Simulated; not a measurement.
ThFe4P12 — Fe-57 Mössbauer parameters

Cell: a COD entry, its atoms then relaxed with PBE in this cell.

Space group Im-3 (No. 204); a = 7.7999 Å.

| site | Wyckoff | site symmetry | x | y | z |
| --- | --- | --- | --- | --- | --- |
| Th | 2a | m-3. | 0.0000 | 0.0000 | 0.0000 |
| Fe | 8c | .-3. | 0.2500 | 0.2500 | 0.2500 |
| P | 24g | m.. | 0.0000 | 0.3512 | 0.1524 |

One atom of each set is listed; the run and its k-mesh use a cell of 17 atoms with edges of 6.75, 6.75, 6.75 Å.

The numbers come from a DFT calculation (r2SCAN, plane waves and PAW, scalar-relativistic, collinear spin, 500 eV cutoff, Γ-centred 6×6×6 k-points, Fermi–Dirac smearing 0.05 eV). Start moments as typed (μB): 3 on each Fe, none on the rest.

Isomer shifts (against α-Fe) follow from the electron density at the nucleus, δ = α(ρ − ρ₀), with α = -0.330 mm s⁻¹ a₀³ and ρ₀ = 14889.24 a₀⁻³ from a line fitted to 9 measured compounds at this level of theory (rms miss 0.08 mm/s). ΔE_Q = ½eQV_zz(1 + η²/3)^½ with Q = 0.160 b for the 14.4 keV state.

Question: What would the Fe-57 spectrum's parameters be?

Answer: 

```
site  atoms    first shell  ρ − ρ₀ (a₀⁻³)  δ (mm/s)  ΔE_Q (mm/s)     η
  Fe      4  6 P at 2.24 Å           0.06     -0.02         0.16  0.00
```



The program didn't check the stability of this electronic state in full, so a lower one may lie near. With these PAW files V_zz is typically within 2 to 3 % of all-electron values, but misses above 10 % occur on Fe. With a gap of 0.8 eV on this mesh, small gradients can still move by 0.1 × 10²¹ V/m² or more as the k-mesh gets denser. The start moments die out, and the run ends without spin.

The run took 4.7 min of wall time (4.7 min of CPU time) and 1.6 GiB at its peak, on 1 thread of Arm Neoverse V2 (aarch64; 8 cores open to the job, memory cap 3.0 GiB, no GPU), a shared host with a load of 0.6 a core.
